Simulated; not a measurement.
# GdPd (CrB type): Hubbard U from linear response

Aim: compute U for the open shells of GdPd (CrB type) from the response of their occupations, under several protocols, and apply it.

Computed with an electronic-structure code (DFT with U by linear response, scalar-relativistic, plane waves, PAW, unless a step's input says otherwise).

5 further runs of the same task are left out: 3 that didn't finish, 2 set aside as unsound or not needed.

## Step 1: The system as given

It takes space group Cmcm (No. 63, orthorhombic). The conventional cell has a = 3.724 Å, b = 10.592 Å, c = 4.545 Å, α = 90.00°, β = 90.00°, γ = 90.00°. Gd (site symmetry m2m) is surrounded by 7 Pd at 2.92 to 3.02 Å. Pd (site symmetry m2m) has 2 Pd at 2.91 Å and 7 Gd at 2.92 to 3.02 Å as nearest neighbours.

Coordinates:

```xyz
4
Lattice="1.8618 -5.2960 0.0000 1.8618 5.2960 0.0000 0.0000 0.0000 4.5450" Properties=species:S:1:pos:R:3 pbc="T T T"
Gd    1.8618   -3.8267    1.1363
Gd    1.8618    3.8267    3.4088
Pd    1.8618   -0.9084    1.1363
Pd    1.8618    0.9084    3.4088
```

An earlier run on this cell at PBE+U (U_eff = 6 eV on Gd 4f) gave 3.60 GPa at 22.407 Å³/atom (8×8×8 mesh), no gap, moments in the atoms' spheres Gd 7.11 μB. The cell is compressed at this level.

The cell stays fixed from here on.

## Step 2: PBE, one shot, started from U = 0, 2×2×2 q-mesh, all-electron orthogonalised atomic projectors

File input.yaml:

```yaml
crystal:
  lattice:
    - [1.8618000277, -5.2960153462, 0.0]
    - [1.8618000277, 5.2960153462, 0.0]
    - [0.0, 0.0, 4.5450352633]
  atoms:
    - { symbol: Gd, position: [0.8612808272, 0.1387191728, 0.25], spin: 7.0 }
    - { symbol: Gd, position: [0.1387191728, 0.8612808272, 0.75], spin: 7.0 }
    - { symbol: Pd, position: [0.5857625225, 0.4142374775, 0.25] }
    - { symbol: Pd, position: [0.4142374775, 0.5857625225, 0.75] }
basis:
  ecutwfc: 420
  ecutrho_ratio: 4
kpoints:
  mp_grid: { grid: [8, 8, 6] }
hamiltonian:
  xc: pbe
  hubbard:
    sites: [{ species: Gd, l: f, u_eff: linear-response }]
    lr: { qmesh: [2, 2, 2] }
scf:
  occupations: { method: gaussian, width: 0.05 }
output:
  forces: true
  stress: true
  eigenvalues: true
  populations: true
  hubbard: { sites: [{ species: Gd, l: f }] }
  dos: { projected: true, de: 0.02 }
  write_density: true
  write_potential: true
  elf: true
  volumetric_format: npy
magnetization:
  spin_polarized: true
```

Launch:

```bash
dft run input.yaml --threads 4 --pin off --max-ram 6144MiB --backend cpu --events-out ev --progress --plain --runs-dir out
```

Log:

```text
Warning: output.stress: scf.convergence.dr2_threshold = 1e-7 eV (the SCF's general default) is looser than the 4e-10 eV advised for a printed stress (1e-10 eV for each atom of the cell: 4). What an SCF threshold leaves in a stress goes as its square root, and in the free energy as the threshold itself, and one threshold admits the most on a small cell: of the crystals measured, under no hybrid functional and no lock of the moments, on runs that ended without the residual-converged pass, on stresses that held no estimate of that error, the worst erred by over 100 MPa in a component at 1e-7 eV an atom and by under 5 at 1e-10. Set scf.convergence.dr2_threshold to 4e-10 eV or tighter. The threshold is an SCF's pass mark: one that does not reach it within its budget of iterations ends unconverged, or closes short of it on a stop that the run arms, and scf.convergence.dr2_threshold's page says what that costs each kind of run
Warning: RAYON_NUM_THREADS=4 ignored (pool sized by the plan → 4); use --threads N
Gd: projections on atomic orbitals take those of the free atom [Kr 4d10] 4f7 5s2 5p6 5d1 6s2, of charge +0.00 (hamiltonian.pseudopotentials.projection_atoms); the dataset's partial waves leave at most 2.5e-4 of an orbital's norm unspanned inside its sphere
Pd: projections on atomic orbitals take those of the free atom [Ar 3d10] 4s2 4p6 4d10, of charge +0.00 (hamiltonian.pseudopotentials.projection_atoms); the dataset's partial waves leave at most 1.0e-5 of an orbital's norm unspanned inside its sphere
Engine: dft, aarch64-unknown-linux-gnu
Pseudopotentials: kind: paw
Pseudopotential: Gd, paw, valence charge 18, recommended cutoff 420 eV (normal), Gd.paw
Pseudopotential: Pd, paw, valence charge 18, recommended cutoff 420 eV (normal), Pd.paw
Functional definition: PBE
  parameter kappa = 0.804
  parameter beta = 0.06672455060314922
  exchange = pbe_x(kappa = kappa, mu = beta*pi^2/3)
  correlation = pbe_c(beta = beta)
davidson cushion auto → off  (block headroom 9 ≥ Hubbard manifold empty extent 7; pin scf.eigensolver.cushion to override)
LR-U cycle 1: input U_eff = [0.000, 0.000] eV
Crystal: 4 atoms, lattice volume = 89.629 Å³
Basis set: ecut = 420 eV, 1745 PW (Γ), exchange–correlation on 80×80×64 points (8 copies of the dense FFT grid, shifted against one another)
Bands: 52, of which v1, the nominal top of the filled ones, is band 36 counted from 1 (35 counted from 0)
Symmetry: 8 space group operations
Space group: Cmcm (ITA 63), of the structure as read, at distance tolerance 4.5e-5 Å
Magnetic group: BNS 63.457 (UNI 555), of the structure as read, at distance tolerance 4.5e-5 Å
k-points: 84 of 384
Non-local potential: Gd, projectors of the file, l = 0: 3, l = 1: 2, l = 2: 2, l = 3: 3
Non-local potential: Pd, projectors of the file, l = 0: 2, l = 1: 2, l = 2: 2, l = 3: 1
PAW form: soft (Blöchl's): semilocal exchange-correlation on the pseudo side does not see the compensation charge
PAW one-centre angular grid: Gd, 590 points (default); XC on 64 Gauss nodes
PAW one-centre angular grid: Pd, 590 points (default); XC on 64 Gauss nodes
Initial density: superposition of atomic densities (chi_scale 0.1, normalization cell, long waves kept (reshape's long-wave potential 0.00 eV rms))
Starting moments: Σ|m| = 14 μB on 2 of 4 sites
Initial wavefunctions: pseudopotential atomic-orbital guess
Functional: x = pbe(κ = 0.804, μ = 0.2195149727645171), c = pbe(β = 0.06672455060314922)
SCF iter   1: F=—  HF=-32685.619464 eV  |F-HF|=—  |Δ(HF+E_count)|=         —  Δρ=7.60e-1 (↑3.79e-1 ↓7.60e-1)  dr2=1.65e3  dr2_m=4.96e1  M=3.466 μB ∫|m|=3.473 μB  β_m=0.30  ethr=1.00e-1  ⟨swp⟩=4.5  Hψ=22264  notcnv=0
preconditioner: auto → Kerker (q_TF=auto, 2.631 Å⁻¹)  [metal: Δε(μ)=0.001 eV  Ē_g=10.626 eV  σ=0.050 eV  W_gap=0.01  n_scr=26 (ndim 8)  ℏωp=28.3 eV  f_vac=0.000  D(μ)=4.72/eV (n_scr^D=44)]
spin=Collinear: Kerker preconditioning applied to the charge; magnetization (m = ρ↑ − ρ↓) channel mixes plain (no charge-response kernel on spin).
SCF iter   2: F=—  HF=-32843.510925 eV  |F-HF|=—  |Δ(HF+E_count)|=    1.58e2  Δρ=7.46e-1 (↑7.46e-1 ↓4.46e-1)  dr2=1.17e3  dr2_m=2.30e1  M=1.494 μB ∫|m|=1.588 μB  β_m=0.30  ethr=1.00e-1  ⟨swp⟩=5.2  Hψ=31958  notcnv=0
SCF iter   3: F=—  HF=-32620.264212 eV  |F-HF|=—  |Δ(HF+E_count)|=    2.23e2  Δρ=3.89e-1 (↑1.81e-1 ↓3.89e-1)  dr2=2.67e2  dr2_m=1.04e1  M=8.485 μB ∫|m|=8.497 μB  β_m=1.00  ethr=1.00e-1  ⟨swp⟩=5.1  Hψ=28680  notcnv=0  defer=108
SCF iter   4: F=—  HF=-32704.664247 eV  |F-HF|=—  |Δ(HF+E_count)|=    8.44e1  Δρ=7.52e-1 (↑3.50e-1 ↓7.52e-1)  dr2=1.23e3  dr2_m=3.80e1  M=0.813 μB ∫|m|=0.855 μB  β_m=0.30  ethr=1.00e-1  ⟨swp⟩=4.0  Hψ=25050  notcnv=0
SCF iter   5: F=—  HF=-32609.123668 eV  |F-HF|=—  |Δ(HF+E_count)|=    9.55e1  Δρ=3.57e-1 (↑2.07e-1 ↓3.57e-1)  dr2=4.03e1  dr2_m=6.24e1  M=13.110 μB ∫|m|=13.111 μB  β_m=1.00  ethr=1.00e-1  ⟨swp⟩=4.0  Hψ=24561  notcnv=0
SCF iter   6: F=—  HF=-32642.305666 eV  |F-HF|=—  |Δ(HF+E_count)|=    3.32e1  Δρ=8.87e-1 (↑2.02e-1 ↓8.87e-1)  dr2=1.12e3  dr2_m=1.23e2  M=1.104 μB ∫|m|=1.476 μB  β_m=0.30  ethr=5.60e-2  ⟨swp⟩=4.0  Hψ=25397  notcnv=0
SCF iter   7: F=—  HF=-32625.215886 eV  |F-HF|=—  |Δ(HF+E_count)|=    1.71e1  Δρ=4.20e-1 (↑4.20e-1 ↓2.69e-1)  dr2=4.23e2  dr2_m=5.13e0  M=5.899 μB ∫|m|=5.939 μB  β_m=0.30  ethr=5.60e-2  ⟨swp⟩=4.0  Hψ=26103  notcnv=0
SCF iter   8: F=—  HF=-32606.685895 eV  |F-HF|=—  |Δ(HF+E_count)|=    1.85e1  Δρ=2.28e-1 (↑2.18e-1 ↓2.28e-1)  dr2=1.05e1  dr2_m=3.96e1  M=13.636 μB ∫|m|=13.637 μB  β_m=1.00  ethr=5.60e-2  ⟨swp⟩=3.9  Hψ=20705  notcnv=0
SCF iter   9: F=—  HF=-32599.359956 eV  |F-HF|=—  |Δ(HF+E_count)|=    7.33e0  Δρ=5.93e-2 (↑2.67e-2 ↓5.93e-2)  dr2=9.14e0  dr2_m=5.05e-1  M=14.493 μB ∫|m|=14.507 μB  β_m=1.00  ethr=1.45e-2  ⟨swp⟩=2.5  Hψ=18354  notcnv=0  defer=1
SCF iter  10: F=—  HF=-32606.149598 eV  |F-HF|=—  |Δ(HF+E_count)|=    6.79e0  Δρ=4.03e-2 (↑4.03e-2 ↓3.75e-2)  dr2=7.93e0  dr2_m=5.63e-3  M=14.621 μB ∫|m|=14.657 μB  β_m=0.30  ethr=1.27e-2  ⟨swp⟩=2.0  Hψ=17478  notcnv=0
[... 1 line left out ...]
spin-set hold released at iteration 10 (site moments contracting): the magnetisation degrees of freedom join the quasi-Newton model from the next iteration; the mixer history was flushed
[... 16 lines left out ...]
SCF 1 converged in 25 iterations: F = -32613.578475 eV  dr2 = 9.45e-13
LR-U reference ψ shed before the perturbed-orbit SCFs — 0.23 GiB of wavefunction and exchange-operator storage released
NSCF: frozen V_eff on 84 k-points
NSCF: frozen V_eff on 272 k-points
DFPT response loops at q = (0, -0.5, 0) (fractional): preconditioner auto → Kerker (q_TF=auto, 2.631 Å⁻¹) (partly filled bands, converged f_vac=0.000); β = 1.00, the filter's whole step (`scf.mixing.beta` (0.30) is not read by the response loops under this deck's `scf.mixing.preconditioner`; to damp them name `kerker` or `kerker_dos`, under which they read `scf.mixing.beta`, and type it under 1.00, their step now; both keys bind the ground state too); Broyden in place of MSR1
NSCF: frozen V_eff on 272 k-points
DFPT response loops at q = (0, -0.5, -0.5) (fractional): mixed as the last ones told, above
NSCF: frozen V_eff on 84 k-points
DFPT response loops at q = (0, 0, 0) (fractional): mixed as the last ones told, above
NSCF: frozen V_eff on 168 k-points
DFPT response loops at q = (0, 0, -0.5) (fractional): mixed as the last ones told, above
NSCF: frozen V_eff on 168 k-points
DFPT response loops at q = (-0.5, -0.5, 0) (fractional): mixed as the last ones told, above
NSCF: frozen V_eff on 168 k-points
DFPT response loops at q = (-0.5, -0.5, -0.5) (fractional): mixed as the last ones told, above
LR-U cycle 1: largest |computed − input| of the U and V asked for = 5.0941 eV
LR-U result after 1 cycle(s), on the 2×2×2 q mesh at shift [0, 0, 0]:
  orbit [0, 1]: n₀ = 7.1090, χ₀ = -0.1750 eV⁻¹, χ = -0.0925 eV⁻¹, U = 5.094 eV (written back: yes)
  q = [0.0000, 0.0000, 0.0000], weight 0.1250: sites [0] shifted on 84 pairs of k-points with 52 bands, 9 passes, the loops' stops and last bands leave some 2.2e-5 eV⁻¹ in χ
  q = [0.0000, 0.0000, -0.5000], weight 0.1250: sites [0] shifted on 84 pairs of k-points with 52 bands, 8 passes, the loops' stops and last bands leave some 2.5e-5 eV⁻¹ in χ
  q = [0.0000, -0.5000, 0.0000], weight 0.2500: sites [0] shifted on 136 pairs of k-points with 52 bands, 9 passes, the loops' stops and last bands leave some 2.2e-5 eV⁻¹ in χ
  q = [0.0000, -0.5000, -0.5000], weight 0.2500: sites [0] shifted on 136 pairs of k-points with 52 bands, 8 passes, the loops' stops and last bands leave some 2.2e-5 eV⁻¹ in χ
  q = [-0.5000, -0.5000, 0.0000], weight 0.1250: sites [0] shifted on 84 pairs of k-points with 52 bands, 9 passes, the loops' stops and last bands leave some 2.2e-5 eV⁻¹ in χ
  q = [-0.5000, -0.5000, -0.5000], weight 0.1250: sites [0] shifted on 84 pairs of k-points with 52 bands, 8 passes, the loops' stops and last bands leave some 2.2e-5 eV⁻¹ in χ
[... 1 line left out ...]
preconditioner: auto → Kerker (q_TF=auto, 2.631 Å⁻¹)  [metal: Δε(μ)=0.003 eV  Ē_g=10.686 eV  σ=0.050 eV  W_gap=0.04  n_scr=26 (ndim 8)  ℏωp=28.3 eV  f_vac=0.000  D(μ)=24.75/eV (n_scr^D=524)]
spin=Collinear: Kerker preconditioning applied to the charge; magnetization (m = ρ↑ − ρ↓) channel mixes plain (no charge-response kernel on spin).
[... 4 lines left out ...]
Mixer restart at iter 5: flushing history
spin-set hold released at iteration 5 (site moments contracting): the magnetisation degrees of freedom join the quasi-Newton model from the next iteration; the mixer history was flushed
SCF iter   6: F=—  HF=-32607.208750 eV  |F-HF|=—  |Δ(HF+E_count)|=    7.20e0  Δρ=1.18e-2 (↑8.74e-3 ↓1.18e-2)  dr2=3.58e-1  dr2_m=3.40e-3  M=14.888 μB ∫|m|=15.068 μB  β_m=0.65  ethr=1.12e-3  ⟨swp⟩=2.3  Hψ=16217  notcnv=0  defer=632
SCF iter   7: F=—  HF=-32613.346449 eV  |F-HF|=—  |Δ(HF+E_count)|=    6.14e0  Δρ=8.35e-3 (↑8.35e-3 ↓3.27e-3)  dr2=9.73e-2  dr2_m=1.09e-2  M=14.756 μB ∫|m|=14.935 μB  β_m=0.56  ethr=4.97e-4  ⟨swp⟩=5.2  Hψ=21882  notcnv=0  defer=628
SCF iter   8: F=—  HF=-32613.295010 eV  |F-HF|=—  |Δ(HF+E_count)|=   5.14e-2  Δρ=2.49e-3 (↑2.49e-3 ↓1.99e-3)  dr2=1.69e-2  dr2_m=1.40e-3  M=14.760 μB ∫|m|=14.933 μB  β_m=0.78  ethr=1.35e-4  ⟨swp⟩=4.4  Hψ=20206  notcnv=0  defer=615
SCF iter   9: F=—  HF=-32613.291800 eV  |F-HF|=—  |Δ(HF+E_count)|=   3.21e-3  Δρ=8.44e-4 (↑8.44e-4 ↓8.02e-4)  dr2=3.17e-3  dr2_m=1.33e-4  M=14.745 μB ∫|m|=14.913 μB  β_m=0.89  ethr=2.35e-5  ⟨swp⟩=2.7  Hψ=14288  notcnv=0  defer=614
SCF iter  10: F=—  HF=-32613.291719 eV  |F-HF|=—  |Δ(HF+E_count)|=   8.05e-5  Δρ=4.97e-4 (↑4.22e-4 ↓4.97e-4)  dr2=8.81e-4  dr2_m=3.31e-6  M=14.735 μB ∫|m|=14.900 μB  β_m=0.95  ethr=4.40e-6  ⟨swp⟩=2.8  Hψ=15393  notcnv=0  defer=612
SCF iter  11: F=—  HF=-32613.291720 eV  |F-HF|=—  |Δ(HF+E_count)|=   3.12e-7  Δρ=3.20e-4 (↑3.20e-4 ↓2.65e-4)  dr2=3.47e-4  dr2_m=2.12e-6  M=14.733 μB ∫|m|=14.895 μB  β_m=0.88  ethr=1.22e-6  ⟨swp⟩=2.0  Hψ=14434  notcnv=0  defer=612
SCF iter  12: F=—  HF=-32613.291660 eV  |F-HF|=—  |Δ(HF+E_count)|=   6.01e-5  Δρ=1.06e-4 (↑1.06e-4 ↓8.62e-5)  dr2=3.96e-5  dr2_m=2.98e-7  M=14.731 μB ∫|m|=14.893 μB  β_m=0.94  ethr=4.82e-7  ⟨swp⟩=2.5  Hψ=11798  notcnv=0  defer=612
SCF iter  13: F=—  HF=-32613.291656 eV  |F-HF|=—  |Δ(HF+E_count)|=   3.71e-6  Δρ=2.25e-5 (↑2.25e-5 ↓1.80e-5)  dr2=1.75e-6  dr2_m=3.28e-8  M=14.730 μB ∫|m|=14.891 μB  β_m=0.97  ethr=5.50e-8  ⟨swp⟩=2.1  Hψ=10764  notcnv=0  defer=612
SCF iter  14: F=-32613.291656 eV  HF=-32613.291656 eV  |F-HF|=8.51e-9  |Δ(HF+E_count)|=   4.64e-8  Δρ=2.82e-6 (↑2.79e-6 ↓2.82e-6)  dr2=3.96e-8  dr2_m=6.23e-10  M=14.730 μB ∫|m|=14.891 μB  ethr=1.39e-10  ⟨swp⟩=18.4  Hψ=82333  notcnv=0
SCF 2 converged in 14 iterations: F = -32613.291656 eV  dr2 = 3.96e-8
SCF converged after 14 iterations
Magnetization: 14.7297 μB (43.3648 up, 28.6352 down)
Absolute magnetization: 14.8913 μB (∫|ρ↑−ρ↓|, with the PAW one-centre terms)
Spin contamination: 0.0282 ħ² per cell (⟨S²⟩ above its minimum at these occupations)
Per-site moments (μB) at R_I (Å): [(7.106407710391025, 1.203798065126421), (7.106407710391024, 1.203798065126421), (-0.018202145576185897, 1.2001618791370516), (-0.01820214557618509, 1.2001618791370516)]
Free energy (F): -32613.291656 eV
Harris-Foulkes:  -32613.291656 eV  (|F-HF|=8.51e-9)
Internal energy: -32613.288653 eV  (E = F + TS)
E sigma→0 (E₀):  -32613.290155 eV
Entropy (-TS):   -0.003003 eV (-0.751 meV/atom)
Fermi energy:    16.037342 eV
--- Per-component energies (eV) ---
  E_band       = -413.246780
  E_kinetic    = 1844.018762
  E_local      = -8250.117304  (includes V_loc(G=0)·N_el)
  E_nonlocal   = 1001.970661
  E_hartree    = 3413.166620
  E_xc         = -809.000871
  E_vxc        = -935.614341  (∫ρ·V_xc dr)
  E_hubbard    = 0.140487  (on-site DFT+U / exact-exchange correction)
  E_vhub       = -35.491237  (the Hubbard potential's part of the band-sum identity)
  E_paw        = -20396.134800  (= ΣΔE_a)
  E_vpaw       = -864.344138  (= ΣTr[D̂ρ^β])
  E_aug_tail   = 0.000400  (compensation charges beyond the density's cutoff)
  E_ewald      = -9417.332609
  E_smearing   = -0.003003  (= −TS)
  E_closure    = -0.000000  (closes the sum)
  Σ components = -32613.291656   (vs F -32613.291656, Δ=0.00e0)
--- Forces (eV/Å), atoms counted from 1 ---
  atom   1  Gd     0.00000000    -0.02316399     0.00000000
  atom   2  Gd     0.00000000     0.02316399     0.00000000
  atom   3  Pd     0.00000000     0.00091045     0.00000000
  atom   4  Pd     0.00000000    -0.00091045     0.00000000
  max |Σ_I F_I| component: 1.08e-19 eV/Å
--- Stress (GPa, compression-positive) ---
        3.627538       0.000000       0.000000
        0.000000       3.387921       0.000000
        0.000000       0.000000       3.393812
  P = ⅓ Tr σ = 3.4698 GPa (34.698 kbar)
--- Band table (eV; the first three rows and the last of 168) ---
  k-point 0 ↑: bands = ["-68.7150", "-68.7065", "-34.4851", "-34.4844", "-34.4442", "-34.4187", "-34.4164", "-34.4076", "-29.4390", "-29.4018", "-6.9935", "-6.8961", "-6.7060", "-6.6650", "-6.6644", "-6.6442", "8.2806", "8.2914", "8.3017", "8.3048", "8.3098", "8.3264", "8.3323", "8.3351", "8.3413", "8.3480", "8.3553", "8.3606", "8.3622", "8.3682", "9.8085", "11.4981", "11.6768", "11.8986", "12.0896", "12.2881", "12.8720", "12.9839", "13.2299", "13.3671", "13.7789", "14.1080", "16.6599", "16.8881", "17.0804", "17.6706", "18.2086", "18.4481", "18.5445", "19.7195", "20.4010", "20.6061"]
  k-point 1 ↑: bands = ["-68.7145", "-68.7071", "-34.4872", "-34.4856", "-34.4405", "-34.4179", "-34.4174", "-34.4083", "-29.4357", "-29.4036", "-6.9714", "-6.8942", "-6.7034", "-6.6938", "-6.6853", "-6.6499", "8.2745", "8.2809", "8.3085", "8.3096", "8.3169", "8.3217", "8.3248", "8.3327", "8.3360", "8.3541", "8.3545", "8.3561", "8.3681", "8.3701", "10.1035", "11.4655", "11.7538", "12.0167", "12.3388", "12.4081", "12.7232", "13.1249", "13.2756", "13.3292", "13.5267", "14.2727", "16.2662", "16.8239", "17.0389", "17.4148", "17.7776", "18.1491", "18.4094", "20.1942", "20.2382", "20.5216"]
  k-point 2 ↑: bands = ["-68.7129", "-68.7087", "-34.4903", "-34.4884", "-34.4329", "-34.4204", "-34.4158", "-34.4102", "-29.4275", "-29.4090", "-6.9119", "-6.8799", "-6.7612", "-6.7426", "-6.6952", "-6.6643", "8.2617", "8.2745", "8.3094", "8.3138", "8.3165", "8.3222", "8.3260", "8.3330", "8.3362", "8.3410", "8.3442", "8.3526", "8.3773", "8.3810", "10.8970", "11.5790", "11.9443", "12.2947", "12.5983", "12.5987", "12.6755", "12.6956", "13.2892", "13.3656", "13.5563", "14.5598", "15.2212", "16.7765", "16.9389", "17.0537", "17.0833", "17.7547", "18.4020", "19.4406", "20.1722", "20.5501"]
  k-point 83 ↓: bands = ["-68.7444", "-68.7444", "-34.5276", "-34.5276", "-34.4609", "-34.4609", "-34.4466", "-34.4466", "-26.2738", "-26.2738", "-4.7808", "-4.7808", "-4.3477", "-4.3477", "-4.3158", "-4.3158", "12.2535", "12.2535", "12.3247", "12.3247", "12.5775", "12.5775", "13.0223", "13.0223", "13.3325", "13.3325", "13.4128", "13.4128", "15.5039", "15.5039", "18.1194", "18.1194", "18.4670", "18.4670", "18.5967", "18.5967", "18.7004", "18.7004", "18.7033", "18.7033", "18.7731", "18.7731", "18.8368", "18.8368", "18.8729", "18.8729", "19.3120", "19.3120", "19.5691", "19.5691", "20.8459", "20.8459"]
Occupation matrices written to <dir>
--- Löwdin populations: 4 sites ---
  site symbol       q [e]    m [muB]
     0     Gd     18.4275     7.3827
     1     Gd     18.4275     7.3827
     2     Pd     17.2626    -0.0369
     3     Pd     17.2626    -0.0369
  spilling = 0.008610 (of n_electrons = 72.000000)
--- Occupation matrices: 2 shells (run DFT+U table (all-electron-ortho-atomic); ε = 1.50e-4) ---
  Gd0 f_4F: site group C2v (mm2)
  Gd0 f_4F up     Tr n = 6.9973  λ = 1.000 1.000 1.000 1.000 1.000 1.000 1.000  [7× z3 0.14 A1(0.29)]
  Gd0 f_4F dn     Tr n = 0.0250  λ = 0.002 0.003 0.003 0.003 0.004 0.005 0.005  [yz2 0.52 A1(1.00) | x(x2-3y2) 0.66 B1(1.00) | 2× xyz 0.50 A2(0.50) | y(3x2-y2) 0.52 A1(1.00) | z(x2-y2) 0.98 B2(1.00) | xz2 0.66 B1(1.00)]
  Gd1 f_4F: site group C2v (mm2)
  Gd1 f_4F up     Tr n = 6.9973  λ = 1.000 1.000 1.000 1.000 1.000 1.000 1.000  [7× z3 0.14 A1(0.29)]
  Gd1 f_4F dn     Tr n = 0.0250  λ = 0.002 0.003 0.003 0.003 0.004 0.005 0.005  [yz2 0.52 A1(1.00) | x(x2-3y2) 0.66 B1(1.00) | 2× xyz 0.50 A2(0.50) | y(3x2-y2) 0.52 A1(1.00) | z(x2-y2) 0.98 B2(1.00) | xz2 0.66 B1(1.00)]
  Tr n, λ and their labels are of the run-group-symmetrised matrices; stabiliser: 8 of 16 elements of G0×{1,Θ} (closed), max defect 1.2e-15 at τ = 3.2e-5
```

It took 8.1 min on 4 threads of Arm Neoverse V1, shared host; peak memory 2.5 GiB.

Read off: volume 22.407 Å³/atom, pressure 3.47 GPa, a metal on this mesh, moments in the atoms' spheres Gd 7.11 μB.

U = χ0⁻¹ − χ⁻¹ is taken from the full response matrices; their on-site elements and the result:

```csv
shell on atoms,occupation in the state that responds,χ0 (1/eV),χ (1/eV),U (eV)
"Gd 1, 2",7.11,-0.175,-0.0925,5.09
```

Counts of states by energy window, in eV from the Fermi level:

```csv
from,to,up,down,Pd 4d,Gd 4f,Gd 5d,Gd 6s
-7,-6,0.00,0.00,0.00,0.00,0.00,0.00
-6,-5,0.16,0.07,0.01,0.00,0.01,0.19
-5,-4,2.09,1.59,2.32,0.01,0.63,0.58
-4,-3,5.13,5.32,8.80,0.04,1.08,0.37
-3,-2,3.68,3.82,6.49,0.03,0.59,0.29
-2,-1,0.98,1.20,0.63,0.01,1.04,0.28
-1,0,1.31,0.56,0.20,0.01,1.21,0.20
0,1,1.75,1.40,0.28,0.04,2.23,0.20
1,2,2.13,2.16,0.41,0.18,3.03,0.13
2,3,1.22,14.39,0.27,12.78,2.09,0.12
```

Below -7 eV the file holds 14.0 more states, down to its end at -10 eV.

The projection uses the shells of the potentials' files: it has no valence p orbitals on Gd, Pd, so such weight is missing from the shares.

(Part 1 of 2 ends here.)
